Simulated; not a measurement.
**What strain does to CuI (wurtzite)**

CuI (wurtzite), relaxed with r2SCAN. The symmetry is P6_3mc (No. 186, hexagonal); conventional cell a = 4.246 Å, c = 7.001 Å, 27.33 Å³ an atom. Cu is surrounded by 4 I at 2.60–2.61 Å; I is surrounded by 4 Cu at 2.60–2.61 Å.

The axes x, y and z are those of this cell:
```xyz
4
Lattice="4.2465 0.0000 0.0000 -2.1232 3.6775 0.0000 0.0000 0.0000 7.0006" Properties=species:S:1:pos:R:3 pbc="T T T"
Cu    0.0000    2.4517    0.0107
Cu    2.1232    1.2258    3.5110
I     0.0000    2.4517    2.6145
I     2.1232    1.2258    6.1147
```

Unstrained: The PBE gap is direct at Γ: 1.212 eV. The r2SCAN gap is direct at Γ: 1.715 eV. Meshes: PBE 12×12×4, r2SCAN 12×12×4. Strains are changes of length per length. After each strain the atoms were relaxed again with r2SCAN within the symmetry that the strain leaves, so tilts or polar shifts that break it weren't tested; points keep the names that they have in the unstrained zone. Values at 0 K without nuclear motion; spin polarisation is off, and the phase may be a hypothetical one.

Changes of the least gap in eV (an overlap counts as a negative gap):

| strain | volume change (%) | space group | PBE | r2SCAN | energy rise, r2SCAN (meV/atom) |
| --- | --- | --- | --- | --- | --- |
| uniaxial +4.47 % along x | +4.5 | Cmc2_1 | -0.130 | -0.138 | 10.5 |

Uniaxial +4.47 % along x, other directions held. r2SCAN: the gap goes from 1.715 to 1.577 eV (-0.138 eV); with r2SCAN the top three valence levels at Γ, grouped 2+1 from the top over 79 meV, become 1+1+1 over 77 meV. Stress change with r2SCAN, compression positive: xx -2.60, yy -1.35, zz -1.06 GPa.

No spin-orbit coupling is included; it can move band edges with weight on the heavy atoms by tenths of an eV.

The splittings at Γ are without spin-orbit coupling, which regroups them where it is of like size or larger.

Wall time of the runs with 4 atoms in the input: PBE single point (2 runs), 20 to 43 s each; r2SCAN single point (2 runs), 45 to 96 s each. They ran on 2 to 4 threads (processor not recorded). Launch command of the longest: `dft run input.yaml --threads 2 --pin off --max-ram 2211MiB --backend cpu --events-out ev --progress --plain --runs-dir out`. The times give a sense of scale, and aren't a controlled comparison. The program was a development build.
